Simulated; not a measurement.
Level of theory: DFT PBE, scalar-relativistic, plane waves, PAW. The final run on the 8-atom cell used 420 eV, a Γ-centred 8×8×4 mesh, 0.10 eV smearing and no spin polarisation.

Formation energies are uncorrected and count from the elements' standard states at the same level.

Q: Find a candidate tetragonal metal that holds In and 3 more elements, with a formation energy near −0.10 eV/atom and about 30 Å³ per atom, in a cell of 8 atoms.

A: Al2In3Sb2P, space group P-4m2 (No. 115). Around Al lie 2 P at 2.46 Å and 2 Sb at 2.65 Å; around In on a site of symmetry 2mm lie 2 Sb at 2.84 Å and 2 In at 2.92 Å; Sb is surrounded by 2 Al at 2.65 Å and 2 In at 2.84 Å; around P lie 4 Al at 2.46 Å; 1 more site not described.

```
CELL_PARAMETERS angstrom
4.20402 0.00000 0.00000
0.00000 4.20402 0.00000
0.00000 0.00000 13.69041
ATOMIC_POSITIONS crystal
Al 0.50000 0.00000 0.90632
Al 0.00000 0.50000 0.09368
In 0.00000 0.50000 0.64817
In 0.50000 0.00000 0.35183
In 0.00000 0.00000 0.50000
Sb 0.50000 0.50000 0.78790
Sb 0.50000 0.50000 0.21210
P 0.00000 0.00000 0.00000
```

- Volume per atom: 30.25 Å³
- Density: 4.62 g/cm³
- Energy over the elements: −0.10 eV/atom
- Gap on the 8×8×4 mesh of the 8-atom cell: 0 eV (a metal)

The structure comes from a proposed guess, relaxed at this level; another structure or a mixture of phases may lie lower. Other answers may fit too; this one was computed.

Spin–orbit coupling, which can matter for Sb, is left out. The reference form of P is held partly by dispersion forces, which this level lacks. A structure relaxed within its symmetry needn't be a true minimum.

Timing: of two of the runs behind this (PBE cell relaxation; inputs of 8 atoms), the shorter took 53 s of wall time and the longer 2.8 min, on one thread of Intel Xeon Platinum 8488C (Sapphire Rapids). Launch command: `dft run input.yaml --threads 1 --pin off --max-ram 2560MiB --backend cpu --events-out ev --progress --plain --runs-dir out`. The hosts were shared, and the program was a development build.
